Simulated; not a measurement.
The calculation used DFT PBE, scalar-relativistic, plane waves, PAW. Settings: cutoff 420 eV, Γ-centred meshes spaced at most about 0.3 Å⁻¹ (2π included), Gaussian smearing. No spin polarisation.

These are static total energies at zero pressure.

Two relaxed structures of SnBi2O5:

A.

```cif
data_structure
_symmetry_space_group_name_H-M 'R-3m:H'
_symmetry_Int_Tables_number 166
_cell_length_a 3.8249
_cell_length_b 3.8249
_cell_length_c 26.7555
_cell_angle_alpha 90.000
_cell_angle_beta 90.000
_cell_angle_gamma 120.000
_cell_volume 338.98
loop_
_atom_site_label
_atom_site_type_symbol
_atom_site_symmetry_multiplicity
_atom_site_Wyckoff_symbol
_atom_site_fract_x
_atom_site_fract_y
_atom_site_fract_z
_atom_site_occupancy
Sn1 Sn 3 a 0.00000 0.00000 0.00000 1
Bi1 Bi 6 c 0.00000 0.00000 0.77710 1
O1 O 6 c 0.33333 0.66667 0.97538 1
O2 O 6 c 0.00000 0.00000 0.91901 1
O3 O 3 b 0.66667 0.33333 0.83333 1
```

B.

```cif
data_structure
_symmetry_space_group_name_H-M 'Cmc2_1'
_symmetry_Int_Tables_number 36
_cell_length_a 16.6395
_cell_length_b 5.7291
_cell_length_c 5.6148
_cell_angle_alpha 90.000
_cell_angle_beta 90.000
_cell_angle_gamma 90.000
_cell_volume 535.25
loop_
_atom_site_label
_atom_site_type_symbol
_atom_site_symmetry_multiplicity
_atom_site_Wyckoff_symbol
_atom_site_fract_x
_atom_site_fract_y
_atom_site_fract_z
_atom_site_occupancy
Sn1 Sn 4 a 0.00000 0.20135 0.24420 1
Bi1 Bi 8 b 0.82645 0.29337 0.78705 1
O1 O 4 a 0.00000 0.11699 0.59076 1
O2 O 8 b 0.89841 0.35186 0.16041 1
O3 O 8 b 0.74915 0.02167 0.00007 1
```

Question: Which form is favoured at zero pressure, and by what margin per atom?

Answer: B is lower, by 89 meV/atom. A has space group R-3m (No. 166), 14.1 Å³/atom and a gap of 1.49 eV on its mesh; B has space group Cmc2_1 (No. 36), 16.7 Å³/atom and a gap of 1.70 eV. Counting O atoms around Bi and Sn (those within 1.25 times the shortest such distance or 1.15 times the sum of covalent radii, 1.27 where that leaves under three; a plus sign parts nearer from farther groups), A has Sn 8, Bi 4+3 and B has Sn 4, Bi 5. The lower one is the more open, so pressure narrows the difference. Both come from invented guesses. The lowest form computed isn't among them: it has space group Cmcm (No. 63), 17.4 Å³/atom and lies 9 meV/atom below the best shown.

These runs have no spin–orbit coupling, which can matter for Bi. Kohn–Sham gaps at this level usually fall short of measured ones. The missing spin–orbit coupling can work the other way here. Cells relaxed within their symmetry can be saddle points. Some structure types and database cells were kept out of the candidates from the start, so a known form may be missing.
